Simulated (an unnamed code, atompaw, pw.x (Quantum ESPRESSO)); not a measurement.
## From atom to crystal: PAW (atompaw) potential for Hf

atompaw 4.2.0.5 input, output lines left out:

```
Hf 72
GGA-PBESOL scalarrelativistic loggrid 2001 logderivrange -7 5 301
6 6 5 4 0 0
6 1 0
5 2 2
0 0 0
c
c
c
c
v
v
c
c
c
v
v
c
c
v
c
2
2.70 2.40 2.00 1.40
n
n
y
1
n
custom rrkj gramschmidtortho sinc
bessel
1.45
2.70
2.35
2.70
2.70
2.70
```

Atomic tests: cutoffs needed: 21 Ry and 30 Ry (the cutoffs (Ry, on a coarse ladder) from which the occupation-weighted sum of valence levels, in a spherical-Bessel basis at the reference potential, stays within 10 and 1 mRy of its value at 400 Ry); ghost test: no extra level below or beside the all-electron valence levels (s, p, d, f tested) (spherical-Bessel basis up to 400 Ry, 20 bohr box); lowest eigenvalue of the overlap operator: 0.37 (d channel).

Crystal test: bcc Hf in pw.x 7.5, no spin, 13³ k-points, Fermi–Dirac smearing 0.01 Ry, cutoffs 40/400 Ry. The reference is all-electron LAPW (unnamed code) with the same functional, mesh and smearing; V0 and B0 come from Birch–Murnaghan fits to the pressures at five volumes. Errors are pseudo minus all-electron; Δ is the rms difference of the E(V) curves that follow from these fits, minima aligned, over ±6 % about the mean V0. Mesh and smearing are coarse, so the numbers serve the comparison and aren't converged zero-temperature values; the lattice is a test structure that the element need not adopt.

| V (Å³/atom) | P all-electron (GPa) | P pseudo (GPa) |
| --- | --- | --- |
| 20.302 | 5.88 | 5.10 |
| 20.836 | 2.84 | 2.12 |
| 21.370 | 0.10 | -0.57 |
| 21.904 | -2.37 | -2.97 |
| 22.439 | -4.60 | -5.17 |

All-electron: a0 = 3.497 Å (V0 = 21.39 Å³/atom), B0 = 103.7 GPa.

Pseudopotential: mean pressure error (GPa): -0.67; a0 (Å): 3.490; a0 error (%): -0.21; B0 error (%): -0.0; Δ (meV/atom): 3.1.

**Question.** At the middle volume, how do free energy and pressure move when the wave cutoff is lowered (ecutrho held at 400 Ry)?

**Answer.**

```json
{"cutoff (Ry)": "18", "shift of F (meV/atom)": "+412.6", "shift of P (GPa)": "-11.23"}
{"cutoff (Ry)": "24", "shift of F (meV/atom)": "+51.0", "shift of P (GPa)": "-2.18"}
{"cutoff (Ry)": "32", "shift of F (meV/atom)": "+4.7", "shift of P (GPa)": "-0.07"}
```

Input at the middle volume:

```
&control
  calculation='scf', prefix='x', pseudo_dir='./', outdir='./tmp', tstress=.true., disk_io='none'
/
&system
  ibrav=0, nat=1, ntyp=1, ecutwfc=40, ecutrho=400, nbnd=14,
  occupations='smearing', smearing='fd', degauss=0.01
/
&electrons
  conv_thr=1e-09, mixing_beta=0.4, electron_maxstep=70
/
ATOMIC_SPECIES
Hf 1.0 Hf.UPF
CELL_PARAMETERS angstrom
  -1.74816133 1.74816133 1.74816133
  1.74816133 -1.74816133 1.74816133
  1.74816133 1.74816133 -1.74816133
ATOMIC_POSITIONS crystal
Hf 0.0000 0.0000 0.0000
K_POINTS automatic
13 13 13 0 0 0
```

```bash
pw.x < Hf.scf.in > Hf.scf.out
```

Lines of the output:

```
Message from routine setup:
     using ibrav=0 with symmetry is DISCOURAGED, use correct ibrav instead
     lattice parameter (alat)  =       5.7219  a.u.
     unit-cell volume          =     144.2119 (a.u.)^3
     number of electrons       =        12.00
     number of Kohn-Sham states=           14
     kinetic-energy cutoff     =      40.0000  Ry
     charge density cutoff     =     400.0000  Ry
     scf convergence threshold =      1.0E-09
     Exchange-correlation= SLA PW PSX PSC
     number of k points=    84  Fermi-Dirac smearing, width (Ry)=  0.0100
     iteration #  1     ecut=    40.00 Ry     beta= 0.40
     total energy              =    -687.12726368 Ry
     estimated scf accuracy    <       0.01711510 Ry
     iteration #  2     ecut=    40.00 Ry     beta= 0.40
     total energy              =    -687.12541820 Ry
     estimated scf accuracy    <       0.00265233 Ry
     iteration #  3     ecut=    40.00 Ry     beta= 0.40
     total energy              =    -687.12626767 Ry
     estimated scf accuracy    <       0.00032612 Ry
     iteration #  4     ecut=    40.00 Ry     beta= 0.40
     total energy              =    -687.12627198 Ry
     estimated scf accuracy    <       0.00001319 Ry
     iteration #  5     ecut=    40.00 Ry     beta= 0.40
     total energy              =    -687.12628108 Ry
     estimated scf accuracy    <       0.00000147 Ry
     iteration #  6     ecut=    40.00 Ry     beta= 0.40
     total energy              =    -687.12628134 Ry
     estimated scf accuracy    <       0.00000002 Ry
     iteration #  7     ecut=    40.00 Ry     beta= 0.40
     total energy              =    -687.12628135 Ry
     estimated scf accuracy    <          1.9E-09 Ry
     iteration #  8     ecut=    40.00 Ry     beta= 0.40
     the Fermi energy is    14.4501 ev
!    total energy              =    -687.12628135 Ry
     estimated scf accuracy    <          9.1E-10 Ry
     smearing contrib. (-TS)   =      -0.00826984 Ry
     The total energy is F=E-TS. E is the sum of the following terms:
     one-electron contribution =     -14.36872984 Ry
     hartree contribution      =      16.33268933 Ry
     xc contribution           =     -20.20704541 Ry
     ewald contribution        =     -79.31622494 Ry
     one-center paw contrib.   =    -589.55870065 Ry
     convergence has been achieved in   8 iterations
          total   stress  (Ry/bohr**3)                   (kbar)     P=       -5.72
     Message from routine punch:
     Nothing written, as per user request (disk_io='none')
```

The run at the middle volume (84 k-points, 8 iterations) took about 17 s on one core of a shared host (Intel(R) Xeon(R) Platinum 8259CL CPU @ 2.50GHz, 96 threads, 755 GiB, load 14).
